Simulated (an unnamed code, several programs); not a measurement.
An ordered 8-atom cell of InGa3N4 on the zincblende lattice (Amm2), relaxed with r2SCAN in the unnamed code (plane waves, PAW): space group Amm2 (No. 38), orthorhombic; a = 3.263 Å, b = 6.548 Å, c = 9.279 Å in the conventional setting, 12.39 Å³ an atom. Around Ga lie 4 N at 1.96–2.01 Å; around Ga lie 4 N at 1.92–2.02 Å; around In lie 4 N at 2.09–2.12 Å; around N lie 4 Ga at 2.01–2.02 Å; around N lie 3 Ga at 1.96 Å and 1 In at 2.12 Å; around N lie 2 Ga at 1.92 Å and 2 In at 2.09 Å. The cell was then scaled with its shape and fractional coordinates held, which makes it stiffer than a relaxed compression. The cell comes from a prototype generator: it can be a known phase or a hypothetical one. Spin polarisation is off.

```tsv
V (Å³/atom)	E (meV/atom)
11.649	27.77
12.020	6.55
12.392	0.00
13.136	22.51
```

Problem. Pass a cubic E = c₀ + c₁u + c₂u² + c₃u³, with u = V − 12.299 Å³, through these points.

Solution. c₀ = 0.37, c₁ = -8.361, c₂ = 47.439, c₃ = -6.9906 (meV and Å³).

Problem. Where is the minimum, and what bulk modulus follows?

Solution. dE/du = 0 at u = +0.090, so V₀ = 12.39 Å³. B = V₀ d²E/dV² = 12.39 × (2c₂ + 6c₃u) = 12.39 × 91.107 = 1129 meV/Å³, and 1 meV/Å³ is 0.16022 GPa: 181 GPa. A third-order Birch-Murnaghan fit to all five points gives 12.39 Å³ and 179 GPa.

Problem. Predict the energy and the pressure at the withheld volume, 12.764 Å³.

Solution. With u = +0.465: E ≈ 6.04 meV and P = −dE/dV ≈ -5.00 GPa. The run gives 5.95 meV and, from its stress, -4.97 GPa.

Run times: 5 of the runs behind this (r2SCAN single point; inputs of 8 atoms) needed 11 to 14 s of wall time each (median 12 s), on 2 threads of Arm Neoverse V2. Launch command: `dft run input.yaml --threads 2 --pin off --max-ram 3686MiB --backend cpu --events-out ev --progress --plain --runs-dir out`. The hosts were shared with other jobs. The unnamed code was a development build.
